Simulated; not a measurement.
**Two self-consistent states of NiF2**

Aim: solve NiF2 (a slab in vacuum) from each of its saved states, at one geometry and mesh, and see which is lowest and how they differ.

Computed, not measured: unnamed code, DFT, PBEsol, plane waves, PAW.

## Step 1: Geometry

Cell: a = 9.267 Å, b = 4.741 Å, c = 9.600 Å, α = 90.00°, β = 90.00°, γ = 92.25°. First neighbours, in Å: Ni1: 2 F at 1.90 to 2.02; Ni2: 2 F at 1.79 to 1.97; F3: 2 F at 2.58 to 2.76; F4: 1 Ni at 1.97; F5: 1 Ni at 2.02; F6: 2 Ni at 1.79 to 1.90.

Its coordinates follow in the input file.

The states: A, Ni1 up, Ni2 up, F3 up (collinear spin); B, Ni1 down, Ni2 up, F3 up (collinear spin). Each run reads its own saved solution as saved_state.

## Step 2: Run from state A

input.yaml

```yaml
crystal:
  lattice:
    - [9.266526, 0.0, 0.0]
    - [-0.186424, 4.737612, 0.0]
    - [0.0, 0.0, 9.599668]
  atoms:
    - { symbol: Ni, position: [0.591587, 0.021851, 0.115451], spin: 2.0 }
    - { symbol: Ni, position: [0.325379, 0.513794, 0.043017], spin: 2.0 }
    - { symbol: F, position: [0.921859, 0.309297, 0.014659], spin: 0.0 }
    - { symbol: F, position: [0.178271, 0.233918, 0.108394], spin: 0.0 }
    - { symbol: F, position: [0.726048, 0.696951, 0.099699], spin: 0.0 }
    - { symbol: F, position: [0.460151, 0.787327, 0.01057], spin: 0.0 }
kpoints:
  mp_grid: { grid: [2, 4, 1], shift: [0.5, 0.0, 0.0] }
magnetization:
  spin_polarized: true
scf:
  occupations: { method: fermi_dirac }
  lower_state_search: "off"
  max_iter: 200
hamiltonian:
  pseudopotentials: { kind: paw }
  xc: pbesol
basis:
  ecutwfc: 420
  fft_grid_basis: typed
output:
  forces: true
  stress: true
  eigenvalues: true
  bader: true
  populations: true
  elf: true
  write_potential: true
  volumetric_format: npy
  dos:
    e_range: [-12, 8]
    de: 0.05
    projected: { site_lists: { F: [F], Ni: [Ni] } }
    method: { smearing: { sigma: 0.1, scheme: gaussian } }
checkpoint:
  read: saved_state
```

Standard output, shortened:

```text
Warning: checkpoint.read: basis.xc_grid differs: saved 1, current 2 (points along each axis for each point of the dense box; where the key is left out runs that use forces, runs that use the stress, dielectric runs by a finite field, finite-displacement phonons, runs of [...]
Warning: RAYON_NUM_THREADS=1 ignored (pool sized by the plan → 1); use --threads N
[...]
Pseudopotentials: kind: paw
Pseudopotential: Ni, paw, valence charge 18, recommended cutoff 420 eV (normal), Ni.paw
Pseudopotential: F, paw, valence charge 7, recommended cutoff 420 eV (normal), F.paw
Functional definition: PBEsol
[...]
Crystal: 6 atoms, lattice volume = 421.437 Å³
Basis set: ecut = 420 eV, 8213 PW (Γ), exchange–correlation on 128×64×144 points (8 copies of the dense FFT grid, shifted against one another)
Bands: 41, of which v1, the nominal top of the filled ones, is band 32 counted from 1 (31 counted from 0)
Symmetry: 1 space group operations
Space group: P1 (ITA 1), of the structure as read, at distance tolerance 7.5e-5 Å
Magnetic group: BNS 1.1 (UNI 1), of the structure as read, at distance tolerance 7.5e-5 Å
k-points: 4 of 8 (time reversal used)
[...]
Starting moments: Σ|m| = 4 μB on 2 of 6 sites; this step starts from the density that it was given
[...]
SCF iter   1: F=—  HF=-14799.432626 eV  |F-HF|=—  |Δ(HF+E_count)|=         —  Δρ=1.22e-2 (↑3.05e-3 ↓1.22e-2)  dr2=5.11e-2  dr2_m=1.56e-1  M=3.999 μB ∫|m|=4.210 μB  β_m=0.30  ethr=7.96e-5  ⟨swp⟩=2.0  Hψ=1956  notcnv=0
[...]
spin=Collinear: LDOS preconditioning applied to the charge; magnetization (m = ρ↑ − ρ↓) channel mixes plain (no charge-response kernel on spin).
[...]
WARN: The output density's exchange-correlation potential varies sharply where the density is thin. Do not read a vacuum level from v_tot or v_xc, or from such a field of the output density. On a cell that repeats whose density bears no net charge and no dipole along the vacuum's axis use [...]
Absolute magnetization: 4.1464 μB (∫|ρ↑−ρ↓|, with the PAW one-centre terms)
Spin contamination: 0.0191 ħ² per cell (⟨S²⟩ above its minimum at these occupations)
Per-site moments (μB) at R_I (Å): [(1.279884368778757, 0.7855959469394371), (1.2170165900804413, 0.7392000138553363), (0.6999216669676341, 1.0637222034394787), (0.22008056167807555, 0.8115604546499108), (0.2177497337869104, 0.8351718262206241), (0.12199935290693281, 0.7392000138553363)]
Free energy (F): -14800.910729 eV
[...]
E sigma→0 (E₀):  -14800.733649 eV
Entropy (-TS):   -0.354160 eV (-59.027 meV/atom)
Fermi energy:    -4.798574 eV
[...]
--- Forces (eV/Å), atoms counted from 1 ---
  atom   1  Ni     1.88419454    -2.13010348    -0.95287748
  atom   2  Ni    -2.08012124    -1.94615450     1.11594063
  atom   3  F     -0.13243109    -0.03001697     0.07212582
  atom   4  F      2.49303492     2.15967675    -1.11568893
  atom   5  F     -1.72300497     1.71683034     0.56924972
  atom   6  F     -0.44167894     0.22977760     0.31126082
[...]
--- Stress (GPa, compression-positive) ---
       -2.940476      -0.605963       0.790170
       -0.605976      -3.289297       0.282720
        0.790165       0.282707      -0.433824
  P = ⅓ Tr σ = -2.2212 GPa (-22.212 kbar)
--- Band table (eV; the first three rows and the last of 8) ---
[...]
--- Löwdin populations: 6 sites ---
  site symbol       q [e]    m [muB]
     0     Ni     16.9380     1.3435
     1     Ni     17.0632     1.3004
     2      F      7.2581     0.7210
     3      F      7.4854     0.2400
     4      F      7.5189     0.2496
     5      F      7.5349     0.1566
  spilling = 0.003148 (of n_electrons = 64.000000)
--- Bader charges: 6 sites ---
  site symbol  charge [e]  shift [e]    m [muB]
     0     Ni      1.0597     0.0025     1.3843
     1     Ni      0.9687     0.0042     1.3220
     2      F     -0.2676     0.0000     0.7148
     3      F     -0.5474     0.0011     0.2265
     4      F     -0.5724     0.0008     0.2241
     5      F     -0.6410     0.0048     0.1276
  estimated error of the sums over rays = 1.7e-4 e
```

It took 2.2 min on 1 thread of an Arm CPU, shared host; peak memory 0.61 GiB.

## Step 3: What state A looks like

States per cell by energy window, from dos.tsv and pdos.tsv (Gaussian smearing of 0.1 eV; eV from the Fermi level):

| from | to | total | up | down | F p | Ni s | Ni d |
| --- | --- | --- | --- | --- | --- | --- | --- |
| -8.0 | -7.0 | 0.94 | 0.94 | 0.00 | 0.73 | 0.04 | 0.15 |
| -7.0 | -6.0 | 1.06 | 0.06 | 1.00 | 0.87 | 0.05 | 0.13 |
| -6.0 | -5.0 | 2.81 | 1.98 | 0.82 | 2.40 | 0.02 | 0.36 |
| -5.0 | -4.0 | 1.19 | 0.01 | 1.18 | 1.07 | 0.00 | 0.11 |
| -4.0 | -3.0 | 2.73 | 2.00 | 0.72 | 1.97 | 0.07 | 0.63 |
| -3.0 | -2.0 | 5.95 | 3.75 | 2.20 | 3.84 | 0.07 | 1.99 |
| -2.0 | -1.0 | 13.74 | 10.66 | 3.08 | 6.67 | 0.19 | 6.83 |
| -1.0 | 0.0 | 11.64 | 2.58 | 9.07 | 4.42 | 0.35 | 6.79 |
| 0.0 | 1.0 | 3.93 | 0.00 | 3.93 | 1.25 | 0.05 | 2.59 |
| 1.0 | 2.0 | 0.87 | 0.67 | 0.19 | 0.10 | 0.59 | 0.06 |
| 2.0 | 3.0 | 1.14 | 0.33 | 0.81 | 0.14 | 0.74 | 0.08 |
| 3.0 | 4.0 | 0.04 | 0.04 | 0.00 | 0.01 | 0.03 | 0.00 |
| 4.0 | 5.0 | 1.96 | 0.96 | 1.00 | 0.25 | 1.29 | 0.13 |

Gathered by element (positive charge: electrons given up): Löwdin charges also hold the electrons that the projection spills.

| element | atoms | Bader charge (e) | Bader volume (Å³) | Löwdin charge (e) | Bader moment, size (μB) |
| --- | --- | --- | --- | --- | --- |
| Ni | 2 | +0.97 to +1.06 | 22.2 to 23.5 | +0.94 to +1.06 | 1.32 to 1.38 |
| F | 4 | -0.64 to -0.27 | 16.7 to 21.3 | -0.54 to -0.26 | 0.13 to 0.71 |

The Löwdin projection spills 0.3 % of the electrons and depends on the orbitals chosen; where it disagrees with Bader's partition, neither is an observable.

The main site moments: Ni1 up, Ni2 up, F3 up.

## Step 4: Run from state B

Changes to input.yaml since step 2:

```diff
@@ -6,8 +6,8 @@
   atoms:
-    - { symbol: Ni, position: [0.591587, 0.021851, 0.115451], spin: 2.0 }
-    - { symbol: Ni, position: [0.325379, 0.513794, 0.043017], spin: 2.0 }
-    - { symbol: F, position: [0.921859, 0.309297, 0.014659], spin: 0.0 }
-    - { symbol: F, position: [0.178271, 0.233918, 0.108394], spin: 0.0 }
-    - { symbol: F, position: [0.726048, 0.696951, 0.099699], spin: 0.0 }
-    - { symbol: F, position: [0.460151, 0.787327, 0.01057], spin: 0.0 }
+    - { symbol: Ni, position: [0.591587, 0.021851, 0.115451], spin: -0.7 }
+    - { symbol: Ni, position: [0.325379, 0.513794, 0.043017], spin: 0.7 }
+    - { symbol: F, position: [0.921859, 0.309297, 0.014659] }
+    - { symbol: F, position: [0.178271, 0.233918, 0.108394] }
+    - { symbol: F, position: [0.726048, 0.696951, 0.099699] }
+    - { symbol: F, position: [0.460151, 0.787327, 0.01057] }
 kpoints:
```

Standard output, shortened:

```text
Warning: checkpoint.read: basis.xc_grid differs: saved 1, current 2 (points along each axis for each point of the dense box; where the key is left out runs that use forces, runs that use the stress, dielectric runs by a finite field, finite-displacement phonons, runs of [...]
Warning: RAYON_NUM_THREADS=1 ignored (pool sized by the plan → 1); use --threads N
[...]
[... 4 set-up lines as earlier in the session ...]
[...]
Crystal: 6 atoms, lattice volume = 421.437 Å³
Basis set: ecut = 420 eV, 8213 PW (Γ), exchange–correlation on 128×64×144 points (8 copies of the dense FFT grid, shifted against one another)
Bands: 40, of which v1, the nominal top of the filled ones, is band 32 counted from 1 (31 counted from 0)
[... 2 set-up lines as earlier in the session ...]
Magnetic group: BNS 1.1 (UNI 1), of the structure as read, at distance tolerance 7.5e-5 Å
k-points: 4 of 8 (time reversal used)
[...]
Starting moments: Σ|m| = 1.4 μB on 2 of 6 sites; this step starts from the density that it was given
[...]
WARN: the starting moments, 1.4 μB in size (2 sites), cancel, and the state that the SCF closed on does not: its net magnetisation is 6.8e-1 μB in size, over 0.1 of its absolute magnetisation of 4.0e0 μB. That can be the system's own (a ferrimagnet, charge order, parts that are not each [...]
WARN: The output density's exchange-correlation potential varies sharply where the density is thin. Do not read a vacuum level from v_tot or v_xc, or from such a field of the output density. On a cell that repeats whose density bears no net charge and no dipole along the vacuum's axis use [...]
E sigma→0 (E₀):  -14800.665959 eV
Entropy (-TS):   -0.349845 eV (-58.307 meV/atom)
Fermi energy:    -4.821656 eV
[...]
--- Forces (eV/Å), atoms counted from 1 ---
  atom   1  Ni     1.99963942    -2.10986141    -0.83594815
  atom   2  Ni    -2.17519925    -2.01745466     1.20213000
  atom   3  F     -0.09429437    -0.02241331     0.07643768
  atom   4  F      2.50754299     2.17645822    -1.15076971
  atom   5  F     -1.78249412     1.78238953     0.54985913
  atom   6  F     -0.45520033     0.19093689     0.15830466
[...]
--- Stress (GPa, compression-positive) ---
       -2.851168      -0.525525       0.810025
       -0.525531      -3.224221       0.309452
        0.810035       0.309450      -0.398178
  P = ⅓ Tr σ = -2.1579 GPa (-21.579 kbar)
--- Band table (eV; the first three rows and the last of 8) ---
[...]
--- Löwdin populations: 6 sites ---
  site symbol       q [e]    m [muB]
     0     Ni     16.9369    -1.3327
     1     Ni     17.0660     1.2645
     2      F      7.2566     0.7119
     3      F      7.4812     0.2458
     4      F      7.5163    -0.2201
     5      F      7.5439     0.0241
  spilling = 0.003112 (of n_electrons = 64.000000)
--- Bader charges: 6 sites ---
  site symbol  charge [e]  shift [e]    m [muB]
     0     Ni      1.0612     0.0026    -1.3714
     1     Ni      0.9645     0.0041     1.2747
     2      F     -0.2655     0.0000     0.7046
     3      F     -0.5436     0.0011     0.2312
     4      F     -0.5708     0.0008    -0.1968
     5      F     -0.6457     0.0047     0.0302
  estimated error of the sums over rays = 1.8e-4 e
```

It took 2.5 min on 1 thread of an Arm CPU, shared host; peak memory 0.62 GiB.

## Step 5: What state B looks like

Counts of states in windows (eV from the Fermi level; Gaussian smearing of 0.1 eV), total and projected:

| from | to | total | up | down | F p | Ni s | Ni d |
| --- | --- | --- | --- | --- | --- | --- | --- |
| -8.0 | -7.0 | 0.18 | 0.04 | 0.14 | 0.14 | 0.01 | 0.03 |
| -7.0 | -6.0 | 1.82 | 0.96 | 0.87 | 1.45 | 0.08 | 0.26 |
| -6.0 | -5.0 | 2.60 | 1.62 | 0.98 | 2.21 | 0.02 | 0.34 |
| -5.0 | -4.0 | 1.40 | 0.38 | 1.02 | 1.23 | 0.00 | 0.17 |
| -4.0 | -3.0 | 2.85 | 1.01 | 1.84 | 2.07 | 0.07 | 0.65 |
| -3.0 | -2.0 | 5.55 | 3.10 | 2.45 | 3.63 | 0.06 | 1.83 |
| -2.0 | -1.0 | 14.74 | 8.77 | 5.99 | 6.99 | 0.24 | 7.45 |
| -1.0 | 0.0 | 10.75 | 4.42 | 6.35 | 4.24 | 0.34 | 6.14 |
| 0.0 | 1.0 | 4.08 | 1.70 | 2.38 | 1.28 | 0.03 | 2.73 |
| 1.0 | 2.0 | 0.74 | 0.24 | 0.49 | 0.09 | 0.49 | 0.07 |
| 2.0 | 3.0 | 1.26 | 0.76 | 0.51 | 0.16 | 0.84 | 0.08 |
| 3.0 | 4.0 | 0.00 | 0.00 | 0.00 | 0.00 | 0.00 | 0.00 |
| 4.0 | 5.0 | 2.00 | 1.00 | 1.00 | 0.25 | 1.32 | 0.13 |

Gathered by element (positive charge: electrons given up): Löwdin charges also hold the electrons that the projection spills.

| element | atoms | Bader charge (e) | Bader volume (Å³) | Löwdin charge (e) | Bader moment, size (μB) |
| --- | --- | --- | --- | --- | --- |
| Ni | 2 | +0.96 to +1.06 | 22.2 to 23.6 | +0.93 to +1.06 | 1.27 to 1.37 |
| F | 4 | -0.65 to -0.27 | 16.7 to 21.2 | -0.54 to -0.26 | 0.03 to 0.70 |

The Löwdin projection spills 0.3 % of the electrons and depends on the orbitals chosen; where it disagrees with Bader's partition, neither is an observable.

The main site moments: Ni1 down, Ni2 up, F3 up.

## Step 6: Comparison

| state | free energy (meV/atom) | largest site moment (μB) | size of the net moment (μB/cell) | gap (eV) | pressure (GPa) | largest force (eV/Å) | SCF cycles |
| --- | --- | --- | --- | --- | --- | --- | --- |
| A | 0.0 | 1.28 | 4.00 | metal | -2.2 | 3.48 | 71 |
| B | 11.6 | 1.23 | 0.67 | metal | -2.2 | 3.51 | 87 |

What this shows: State A lies lowest, 11.6 meV per atom under state B. The atoms are far from rest (forces to 3.5 eV/Å), so order and character hold for this geometry alone. Every run converged, so convergence alone does not show that a state is the lowest.

Keep in mind: a 3d oxide or halide that comes out metallic without a U or exact exchange, which may be an insulator in nature; the exchange-correlation potential is rough where the density is thin; the k mesh is coarse for a cell without a gap; stress is the mean over slab and vacuum.
